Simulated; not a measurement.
Start of a relaxation of In6As:

Space group P-3m1 (No. 164). a = 6.770 Å, b = 6.770 Å, c = 5.119 Å, α = 90.00°, β = 90.00°, γ = 120.00°
```json
{"atom": "In", "site": "2d", "symmetry": "3m.", "x": "0.3333", "y": "0.6667", "z": "0.2235"}
{"atom": "In", "site": "3f", "symmetry": ".2/m.", "x": "0.5000", "y": "0.0000", "z": "0.5000"}
{"atom": "In", "site": "1a", "symmetry": "-3m.", "x": "0.0000", "y": "0.0000", "z": "0.0000"}
{"atom": "As", "site": "1b", "symmetry": "-3m.", "x": "0.0000", "y": "0.0000", "z": "0.5000"}
```

Theory: DFT PBE, scalar-relativistic, plane waves, PAW. Cutoff 420 eV, Gaussian smearing, Γ-centred meshes. Cell and atoms relax first on a coarse mesh, the cell is then made exact in the group found at 0.06 to 0.08 Å, and last on a converged mesh; the steps can't lower the symmetry of their start. No spin polarisation.

A guess keeps its type if space group and coordination stay and the shape of the cell changes little (axis ratios within about 15 %, angles within 6°); the volume may change.

Question: Will the relaxed cell still be of the starting type?

Answer: It doesn't keep its type. The symmetry goes from P-3m1 (No. 164) to P6/mmm (No. 191). The volume per atom shrinks by 5.5 %, from 29.0 to 27.4 Å³. The shortest distance goes from 2.41 Å (In–In) to 2.91 Å (In–As). Counting neighbours within 15 % of an atom's shortest distance, the start has As 2, In 2/3 and the end As 8, In 2/10/12. In detail, at the end In on a site of symmetry -6m2 is surrounded by 12 In at 3.41–3.57 Å; In on a site of symmetry mmm is surrounded by 4 In at 3.09 Å, 2 As at 3.09 Å and 4 In at 3.41 Å; As has 2 In at 2.91 Å and 6 In at 3.09 Å; 1 more site not described.

```
In As
1.0
     6.17666    0.00000    0.00000
    -3.08833    5.34914    0.00000
     0.00000    0.00000    5.81011
In As
6 1
Direct
  0.33333 0.66667 0.00000
  0.66667 0.33333 0.00000
  0.50000 0.00000 0.50000
  0.00000 0.50000 0.50000
  0.50000 0.50000 0.50000
  0.00000 0.00000 0.00000
  0.00000 0.00000 0.50000
```

The last run used a 6×6×6 mesh for its 7-atom cell and Gaussian smearing of 0.10 eV. The cell is a metal run without spin; a magnetic state may lie lower. A structure relaxed within its symmetry needn't be a true minimum. Another cell of the same search, in R-3, lies 67 meV/atom lower, so this cell isn't the stable form at this level.

In counts of neighbours, a slash parts the counts of unlike sites.

Cost: 3 of the runs behind this (PBE cell relaxation; inputs of 7 atoms) took 93 s to 4 min of wall time each, on one thread of Intel Xeon at 2.7 GHz. Launch command: `dft run input.yaml --threads 1 --pin off --max-ram 2560MiB --backend cpu --events-out ev --progress --plain --runs-dir out`. The hosts were shared, so the times are rough. The program was a development build.
